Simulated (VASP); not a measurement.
The system is CuO.

```
CELL_PARAMETERS angstrom
3.28802 0.00000 0.00000
-1.64401 2.84751 0.00000
0.00000 0.00000 5.38502
ATOMIC_POSITIONS crystal
Cu 0.66667 0.33333 0.00000
Cu 0.33333 0.66667 0.50000
O 0.66667 0.33333 0.62520
O 0.33333 0.66667 0.12520
```

Measurements of this composition are mostly on another form, of space group No. 15.

```yaml
Program: VASP 6.6.1
Task: relaxation of cell and atoms
Functional: MS2
Potentials_or_basis: VASP PAW PBE potentials, release 64 (Cu, O)
Cutoff: 600 eV
k_mesh: 9 × 9 × 5
Occupations: gaussian, width 0.05 eV
Spin: no spin polarisation
```

At the start: pressure -14.6 GPa; volume 12.60 Å³/atom.

Question: How do energy, volume and symmetry change on relaxing?

Answer: Over 14 steps the energy falls by 79.2 meV/atom and the volume is 11.04 Å³/atom (-12.4 %); space group P6_3mc (No. 186, to 0.05 Å).

The path:
```
step  energy change (eV)  largest force (eV/Å)  pressure (GPa)  volume (Å³)
   1              0.0000                0.0793          -14.56        50.42
   2             -0.2104                0.2011            9.01        42.51
   3             -0.2756                0.1267           -0.30        44.88
   4             -0.2754                0.1280            0.10        44.77
   5             -0.2811                0.1299            0.01        44.76
   6             -0.2979                0.1722           -0.57        44.73
   7             -0.3159                0.0051           -1.60        44.62
   8             -0.3149                0.0705            0.71        43.94
   9             -0.3168                0.0234           -0.76        44.38
  10             -0.3168                0.0376           -0.35        44.25
  11             -0.3169                0.0009           -0.15        44.20
  12             -0.3168                0.0159            0.01        44.18
  13             -0.3168                0.0004            0.14        44.16
  14             -0.3168                0.0012            0.11        44.16
```

Final structure:
```
CELL_PARAMETERS angstrom
3.06850 0.00000 0.00000
-1.53425 2.65740 0.00000
0.00000 0.00000 5.41535
ATOMIC_POSITIONS crystal
Cu 0.66667 0.33333 0.98837
Cu 0.33333 0.66667 0.48837
O 0.66667 0.33333 0.63683
O 0.33333 0.66667 0.13683
```

Caveat: the PAW data sets were made with another functional, which shifts forces and pressure a little; the run has no spin polarisation.

Run time: the MS2 cell relaxation behind this (4 atoms in its input) took 16 min on one MPI rank of Intel Xeon 6975P-C (Granite Rapids). The command was `mpirun -np 1 vasp_std > vasp.out`. The host was shared with other jobs, which can slow a run.
